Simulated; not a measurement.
Level of theory: DFT, PBE, scalar-relativistic, collinear spin; plane waves to 420 eV with PAW datasets, 8×8×8 k-mesh, Gaussian smearing of 0.05 eV. The datasets are the program's generated set soft_2.

A compound XCo5 has these computed properties.

* Space group: P6/mmm (No. 191)
* Conventional cell: a = 4.946 Å, b = 4.946 Å, c = 4.012 Å, α = 90.00°, β = 90.00°, γ = 120.00°
* Volume: 14.17 Å³/atom
* Band gap: zero (metallic)
* Density of states at the Fermi level: about 1 states/(eV·atom)
* Magnetic state: ferromagnetic
* Site spin moments: X -0.19; Co 1.32, 1.46 μB
* Spin moment of the cell: 6.25 μB
* Bader charges: X 1.52; Co -0.32, -0.30 e
* f electrons (orthogonalised atomic orbitals): X 0.69
* Formation energy from the elements (0 K, uncorrected): -0.14 eV/atom
* Bulk modulus (Birch–Murnaghan): 154 GPa

Sites: X on 1a, Co on 2c, Co on 3g.

**Question.** Which element is X?
A. Th
B. Ac
C. Ra
D. Pa

**Answer.** A. X is Th, so the compound is ThCo5.

The start was a prototype's sites filled with these elements; the Crystallography Open Database holds the compound in this structure.

Spin–orbit coupling, which matters for such heavy elements, is left out. The run wasn't fully tested for a lower electronic state. Site moments are of spin, integrated over atomic spheres.

Run times: 6 of the runs behind this (inputs of 6 atoms) took 45 to 53 s of wall time each (median 51 s), on 4 threads of Arm Neoverse V2. Launch command: `dft run input.yaml --threads 4 --pin off --max-ram 6144MiB --backend cpu --events-out ev --progress --plain --runs-dir out`. The hosts were shared, and the program was a development build.
